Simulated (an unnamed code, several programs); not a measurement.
LaSb, NiAs type, relaxed with r2SCAN in the unnamed code (plane waves, PAW): it is hexagonal, P6_3/mmc (No. 194); a = 4.581 Å, c = 8.031 Å in the conventional setting, 36.49 Å³ an atom. La has 6 Sb at 3.32 Å; Sb has 6 La at 3.32 Å. The cell was then scaled with its shape and fractional coordinates held, which makes it stiffer than a relaxed compression. The calculation is spin-unpolarised, and the structure need not be a phase that has been made.

```csv
V (Å³/atom),E (meV/atom)
34.303,24.46
35.398,5.79
36.493,0.00
38.683,19.77
```

(1) Pass a cubic E = c₀ + c₁u + c₂u² + c₃u³, with u = V − 36.219 Å³, through these points.

(2) Where is the minimum, and what bulk modulus follows?

(3) Predict the energy and the pressure at the withheld volume, 37.588 Å³.

Results:

(1) c₀ = 0.34, c₁ = -2.540, c₂ = 4.801, c₃ = -0.2314 (meV and Å³).

(2) dE/du = 0 at u = +0.270, so V₀ = 36.49 Å³. B = V₀ d²E/dV² = 36.49 × (2c₂ + 6c₃u) = 36.49 × 9.228 = 337 meV/Å³, and 1 meV/Å³ is 0.16022 GPa: 54 GPa. A third-order Birch-Murnaghan fit to all five points gives 36.49 Å³ and 53 GPa.

(3) With u = +1.369: E ≈ 5.27 meV and P = −dE/dV ≈ -1.49 GPa. The run gives 5.20 meV and, from its stress, -1.48 GPa.

Cost: 5 of the runs behind this (r2SCAN single point; inputs of 4 atoms) took 7.8 to 8.2 s of wall time each (median 8.2 s), on 2 threads of Arm Neoverse V1. Launch command: `dft run input.yaml --threads 2 --pin off --max-ram 2764MiB --backend cpu --events-out ev --progress --plain --runs-dir out`. The hosts were shared, and the unnamed code was a development build.
